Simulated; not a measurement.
## Ti started on an In site in bixbyite In2O3, 80 atoms, charge 0 (first site at 0.534, 0.500, 0.250 in fractions of the cell)

All numbers come from an electronic-structure code (PAW, plane waves, no spin–orbit coupling) at the single k point (¼, ¼, ¼) without its symmetry partners. The atoms were relaxed with PBEsol in a fixed cell; other functionals are single points on those atoms unless said otherwise. The valence top and gap of the host come from its small cell on a dense mesh, with the band extrema sought between the mesh points, lined up by the mean potential, PBEsol gap 1.04 eV, r²SCAN gap 1.65 eV.

Cell: a = 10.161 Å, b = 10.161 Å, c = 10.161 Å, α = 90.00°, β = 90.00°, γ = 90.00°.

Nearest atoms after relaxation, from the placed atom (for vacancies from the middle of the vacant sites): O at 1.92 Å, O at 1.93 Å, O at 1.96 Å, O at 1.96 Å, O at 2.16 Å, O at 2.17 Å, In at 3.36 Å, In at 3.36 Å.

Chemical potentials μ are those of reference phases of the elements at zero temperature by the same functional (the usual solids, diamond for C, grey Sn, and the molecules H2, N2, O2, F2, Cl2, Br2 and S8).

| functional | E(defect) − E(host) − Σ nμ + q·E_VBM (eV) | monopole (eV) | alignment (eV) | formation energy at E_F = VBM (eV) | moment (μB) | wall time, shared host |
| --- | --- | --- | --- | --- | --- | --- |
| PBEsol | -3.59 | 0.00 | 0.00 | -3.59 | 0.0 | 18 s on NVIDIA H100 (relaxation) |
| r²SCAN | -3.35 | 0.00 | 0.00 | -3.35 | 0.0 | 15 s on NVIDIA H100 |

r²SCAN one-electron levels near the gap (the ten most localised at most), from the host's valence top:

```
level (eV)  spin  filling  atoms sharing it  element of the atom with most weight
     -0.27    up     1.00              37.6                                spread
     -0.27  down     1.00              37.6                                spread
     -0.23    up     1.00              37.7                                spread
     -0.23  down     1.00              37.7                                spread
     -0.17    up     1.00              35.4                                spread
     -0.17  down     1.00              35.4                                spread
     -0.15    up     1.00              32.4                                spread
     -0.15  down     1.00              32.4                                spread
     -0.09    up     1.00              35.6                                spread
     -0.09  down     1.00              35.6                                spread
```

All elements are taken at their own reference at once; growth conditions shift these energies, within the limits that competing phases set.

One k point and a cell of this size can leave errors of several tenths of an eV in such numbers.
